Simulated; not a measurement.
Molecular dynamics on a 1×1×1 supercell (4 atoms) of CuGaSe2 (ordering on rocksalt), relaxed with r2SCAN. Forces come from PBEsol: a Nosé-Hoover thermostat at fixed volume, 2200 K, steps of 2 fs. Computed, non-magnetic; the trajectory is short and the cell small, so nothing here is a converged average. The structure comes from a prototype and may be hypothetical.

```yaml
crystal:
  lattice:
    - [1.8586133364, 1.0730709102, 6.0736082073]
    - [-1.8586133364, 1.0730709102, 6.0736082073]
    - [0.0, -2.1461418201, 6.0736082073]
  atoms:
    - { symbol: Cu, position: [1.0, 0.0, 0.0] }
    - { symbol: Ga, position: [0.5, 0.5, 0.5] }
    - { symbol: Se, position: [0.2513530216, 0.2513530216, 0.2513530216] }
    - { symbol: Se, position: [0.7486469784, 0.7486469784, 0.7486469784] }
kpoints:
  mp_grid: { grid: [4, 4, 4] }
hamiltonian:
  xc: pbesol
scf:
  occupations: { method: fermi_dirac, width: 0.19 }
md:
  ensemble: nvt_nose_hoover
  temperature: 2200
  timestep: 2.0
  n_steps: 40
  initial_velocities: maxwell_boltzmann
  seed: 3021
```

Command: `dft run input.yaml --threads 4 --pin off --max-ram 3686MiB --backend cpu --events-out ev --progress --plain --runs-dir out`.

**Question.** It ran on 4 threads of Arm Neoverse V1, with other jobs on the host. About how long did it take, and how much host memory at the peak?

**Answer.** About 69 s, with a peak of 0.47 GiB.

**Question.** How do temperature and energy develop?

**Answer.** The temperature starts at 2200 K, is lowest at step 26 (535 K, 52 fs) and ends at 1279 K. The thermostat hasn't had time to restore it. The atoms start on their lattice sites with kinetic energy alone, so much of it first passes into potential energy. By the last step the atoms have moved 0.33 Å in the root mean square, the drift of the whole cell taken out, 0.47 Å at most.
```
step  t (fs)  T (K)  free energy F from step 0 (meV/atom)  kinetic energy (meV/atom)  largest force (eV/Å)
   0       0   2200                                   0.0                      213.3                  0.23
   1       2   2194                                   0.6                      212.7                  0.29
   2       4   2181                                   1.9                      211.4                  0.34
   3       6   2161                                   3.8                      209.5                  0.39
   4       8   2135                                   6.3                      207.0                  0.43
   5      10   2103                                   9.4                      203.9                  0.48
   6      12   2064                                  13.2                      200.1                  0.53
   7      14   2018                                  17.7                      195.6                  0.57
   8      16   1965                                  22.9                      190.5                  0.62
   9      18   1904                                  28.8                      184.6                  0.67
  10      20   1835                                  35.5                      177.9                  0.73
  11      22   1759                                  43.0                      170.5                  0.79
  12      24   1675                                  51.3                      162.3                  0.85
  13      26   1582                                  60.4                      153.4                  0.96
  14      28   1483                                  70.3                      143.7                  1.10
  15      30   1377                                  80.7                      133.5                  1.26
  16      32   1267                                  91.6                      122.8                  1.43
  17      34   1154                                 102.8                      111.9                  1.59
  18      36   1041                                 114.0                      101.0                  1.76
  19      38    932                                 124.9                       90.4                  1.92
  20      40    830                                 135.1                       80.5                  2.06
  21      42    739                                 144.3                       71.6                  2.19
  22      44    661                                 152.1                       64.1                  2.28
  23      46    600                                 158.3                       58.2                  2.35
  24      48    558                                 162.7                       54.1                  2.37
  25      50    536                                 165.2                       52.0                  2.37
  26      52    535                                 165.7                       51.8                  2.32
  27      54    551                                 164.5                       53.5                  2.25
  28      56    585                                 161.7                       56.7                  2.15
  29      58    632                                 157.6                       61.3                  2.02
  30      60    690                                 152.6                       66.9                  1.89
  31      62    754                                 147.1                       73.1                  1.76
  32      64    822                                 141.3                       79.7                  1.64
  33      66    891                                 135.6                       86.4                  1.54
  34      68    958                                 130.3                       92.8                  1.48
  35      70   1021                                 125.4                       99.0                  1.45
  36      72   1080                                 121.0                      104.7                  1.47
  37      74   1135                                 117.2                      110.0                  1.51
  38      76   1186                                 114.0                      115.0                  1.57
  39      78   1234                                 111.2                      119.6                  1.63
  40      80   1279                                 108.7                      124.0                  1.70
```

Positions (Å) and forces (eV/Å) at step 40:
```
Cu   2.133   1.237   5.697    -1.397   0.222   0.938
Ga  -0.148  -0.138   9.016     0.052  -0.059   0.262
Se   0.062   0.157   4.750     1.303  -0.348  -0.519
Se  -0.152  -0.167  13.857     0.041   0.184  -0.681
```
